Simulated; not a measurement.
# Computed against measured: atomisation enthalpy at 298 K

8 molecules with oxygen; the atomisation enthalpy at 298 K in kJ/mol, computed less measured. Shapes, held fixed at every level: PBE0-D4/def2-TZVP. Flexible molecules stand in one conformer, not always the lowest. Thermal terms are harmonic and unscaled (PBE0-D4/def2-TZVP); the spin-orbit lowering of the free atoms is taken from their spectra. Programs: an electronic-structure code. Measured values: Active Thermochemical Tables, CRC Handbook of Chemistry and Physics, NIST-JANAF tables.

Levels: A = PBE-D4/def2-TZVPP; B = wB97M-V/def2-TZVPP; C = CCSD(T)/CBS estimate.

| molecule | from tabulated heats | A | B | C |
| --- | --- | --- | --- | --- |
| CO (carbon monoxide) | 1077 | +39 | +3 | -5 |
| NOF (nitrosyl fluoride) | 867 | +162 | +28 | +14 |
| C2H2O (ethenone) | 2168 | +109 | +10 | -10 |
| SClO2F (sulfuryl chloride fluoride) | 1533 | +128 | -3 | -7 |
| CH3NO (formamide) | 2286 | +98 | +9 | -10 |
| C2H5NO (acetamide) | 3484 | +120 | +13 | -11 |
| C3H6O (acetone) | 3924 | +101 | +7 | -8 |
| C4H8O (SMILES C1CCOC1) | 5045 | +117 | +7 | -11 |

Task: Which level does best on this set, which worst, and which err to one side?

Result: 
```json
{"level": "PBE-D4/def2-TZVPP", "kind": "GGA", "mean error": "+109.2", "mean absolute error": "109.2", "worst case": "NOF"}
{"level": "wB97M-V/def2-TZVPP", "kind": "range-separated hybrid", "mean error": "+9.2", "mean absolute error": "10.0", "worst case": "NOF"}
{"level": "CCSD(T)/CBS estimate", "kind": "coupled cluster or CI", "mean error": "-6.0", "mean absolute error": "9.5", "worst case": "NOF"}
```

On this set CCSD(T)/CBS estimate has the smallest mean absolute error and PBE-D4/def2-TZVPP the largest. PBE-D4/def2-TZVPP is too high in 8 of 8; wB97M-V/def2-TZVPP is too high in 7 of 8; CCSD(T)/CBS estimate is too low in 7 of 8. The tabulated values of NOF, SClO2F are in doubt (older tables, estimates, or at odds with other calculations) and kept here. Over the 6 molecules whose values aren't doubted the mean absolute errors are A 97.3; B 8.2; C 9.2. The smallest two are near a tie. The CBS estimate extrapolates MP2 from def2-TZVPP and def2-QZVPP and adds CCSD(T) − MP2 in the triple-zeta set, cores frozen. The set is small.

Wall times with 2 to 13 atoms in the input, where recorded: PBE-D4/def2-TZVPP single point (8 runs), 0.3 to 2.9 s each; wB97M-V/def2-TZVPP single point (8 runs), 0.8 to 13 s each; PBE0-D4/def2-TZVP vibrational analysis (8 runs), 2.5 s to 2.8 min each. They ran on 2 to 4 threads of various AMD EPYC and Arm Neoverse processors (where recorded). Launch command of the longest: `dft run in.yaml --threads 4 --pin off --events-out ev --progress --plain --max-ram 10444MiB`. Each time covers all that its run computed. Some hosts were shared with other jobs. The program was a development build.
